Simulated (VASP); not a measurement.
Set up this calculation in VASP 6.6.1, as the native input.

```yaml
Task: relaxation of cell and atoms
Functional: PBE
Potentials_or_basis: VASP PAW PBE potentials, release 64 (Ga_d, As)
Cutoff: 600 eV
k_mesh: 9 × 9 × 5
Occupations: fermi-dirac, width 0.05 eV
Spin: no spin polarisation
Dipole_correction: no
Further_INCAR_settings: ALGO = Fast; EDIFF = 1e-07; IBRION = 2; EDIFFG = -0.005; NSW = 100; ISIF = 3
```

The structure of GaAs lies in POSCAR:

```
GaAs
1.0
    4.1023223220      0.0000000000      0.0000000000
   -2.0511611610      3.5527153454      0.0000000000
    0.0000000000      0.0000000000      6.6867853849
Ga As
2 2
Direct
    0.3333333333      0.6666666667      0.0000000000
    0.6666666667      0.3333333333      0.5000000000
    0.3333333333      0.6666666667      0.3760000000
    0.6666666667      0.3333333333      0.8760000000
```

Measurements of this composition are mostly on another form, of space group No. 216.

The cell isn't the ideal one: cell and atoms relaxed from a first guess.

One way to write it, as run:

INCAR

```
SYSTEM = GaAs
  ALGO = Fast
  EDIFF = 1E-7
  EDIFFG = -0.005
  ENCUT = 600
  GGA = PE
  IBRION = 2
  ISIF = 3
  ISMEAR = -1
  LASPH = .True.
  LCHARG = .False.
  LREAL = .False.
  LWAVE = .False.
  NELM = 100
  NSW = 100
  PREC = Accurate
  SIGMA = 0.05
```

KPOINTS

```
k-points
0
Gamma
  9 9 5
  0 0 0
```

Potentials or basis: VASP PAW PBE potentials, release 64 (Ga_d, As).

Run with:

```console
$ cat potpaw_PBE.64/Ga_d/POTCAR potpaw_PBE.64/As/POTCAR > POTCAR
$ mpirun -np 1 vasp_std > vasp.out
```

Results of the run:

The relaxed volume is 23.77 Å³/atom. The relaxed cell is a = 4.053 Å, b = 4.053 Å, c = 6.681 Å, α = 90.00°, β = 90.00°, γ = 120.00° and the space group after relaxing (to 0.05 Å) is P6_3mc (No. 186). The energy gained by relaxing is 3.4 meV/atom, the ionic steps are 9 and the pressure after relaxing is 0.0 GPa. The largest force after relaxing is 0.004 eV/Å and the band gap on the k mesh is 0.15 eV, direct.

Wall time 8.7 min on 1 thread of Intel(R) Xeon(R) Platinum 8259CL CPU @ 2.50GHz (Skylake/Cascade Lake) (shared host), peak memory 0.32 GiB.
